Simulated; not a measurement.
## two structures of ScF3: a comparison of enthalpies under pressure

Program: the DFT code, driven from Python.

`scf3_transition.py`:
```python
"""Pressure at which two phases of ScF3 cross."""

import dft as az
import numpy as np

XC = "pbesol"
MAX_SCF = 200
CUTOFF_EV = 520
KSPACING = 0.52
FILLING = "gaussian"
SMEARING_WIDTH = 0.02


def reo3(A, B, a):
    return (
        az.Lattice.cubic(a)
        .space_group(221)
        .atom(A, (0, 0, 0))
        .atom(B, (0.5, 0, 0))
    )


def cu3au(first, second, a):
    return (
        az.Lattice.cubic(a)
        .space_group(221)
        .atom(first, (0, 0, 0))
        .atom(second, (0, 0.5, 0.5))
    )


def ground_state(name, crystal, pressure=0.0):
    calc = crystal.calculation()
    calc = calc.functional(XC)
    calc = calc.scf(max_iterations=MAX_SCF, lower_state_search="light")
    calc = calc.basis(CUTOFF_EV)
    calc = calc.kpoints(spacing=KSPACING)
    calc = calc.occupations(FILLING, width=SMEARING_WIDTH)
    calc = calc.relax(force_tolerance=0.03, max_steps=60, cell=True, pressure=pressure)
    return calc.run(threads=1)


def volume_per_atom(outcome):
    return abs(np.linalg.det(outcome.lattice.cell_ang)) / len(outcome.lattice.sites)


def main() -> None:
    phases = {}
    phases["ReO3"] = reo3("Sc", "F", 4.38)
    phases["Cu3Au"] = cu3au("Sc", "F", 4.01)

    # H = E + PV, with 1 eV per cubic angstrom equal to 160.2 GPa
    pressures = [0, 15, 30, 45]
    enthalpy, volume = {name: [] for name in phases}, {name: [] for name in phases}
    for p in pressures:
        for name, crystal in phases.items():
            o = ground_state(name, crystal, pressure=p)
            volume[name].append(volume_per_atom(o))
            enthalpy[name].append(o.report["energy_sigma0_ev"] / len(o.lattice.sites) + p * volume[name][-1] / 160.21766)
    gap = np.array(enthalpy["Cu3Au"]) - np.array(enthalpy["ReO3"])
    rows = [(p, va, vb, 1000 * d) for p, va, vb, d in zip(pressures, volume["ReO3"], volume["Cu3Au"], gap)]
    print("   P (GPa)  V ReO3 (A^3/atom)  V Cu3Au (A^3/atom)  H(Cu3Au) - H(ReO3) (meV/atom)")
    for row in rows:
        print(f"{row[0]:10d}  {row[1]:17.3f}  {row[2]:18.3f}  {row[3]:+29.1f}")
    crossings = [p0 - g0 * (p1 - p0) / (g1 - g0) for p0, p1, g0, g1 in zip(pressures, pressures[1:], gap, gap[1:]) if g0 * g1 < 0]
    print("crossing near", [round(float(p), 1) for p in crossings], "GPa") if crossings else print("no crossing in this range")


if __name__ == "__main__":
    main()
```

```console
$ python scf3_transition.py
   P (GPa)  V ReO3 (A^3/atom)  V Cu3Au (A^3/atom)  H(Cu3Au) - H(ReO3) (meV/atom)
         0             16.261               9.134                         +748.9
        15             14.426               8.468                         +143.1
        30             13.308               7.993                         -382.5
        45             12.509               7.626                         -858.8
crossing near [19.1] GPa
```

Reading the output:
- These settings explore the input space; cutoff and mesh may be short of convergence.
- Spin is left out of this run.
- At a fixed pressure a relaxation lowers the enthalpy F + PV, while F alone can rise.
- Only these two structures are compared, at zero temperature and with their symmetry kept; either may be hypothetical, and another phase may be lower than both. Differences under 10 to 15 meV an atom lie within the error of mesh and functional.
- The cells are prototypes set up for this calculation and needn't exist.
- Wall time of the script: 60 s on 1 thread of Arm Neoverse V1, with other jobs on the host, peak memory 0.42 GiB.
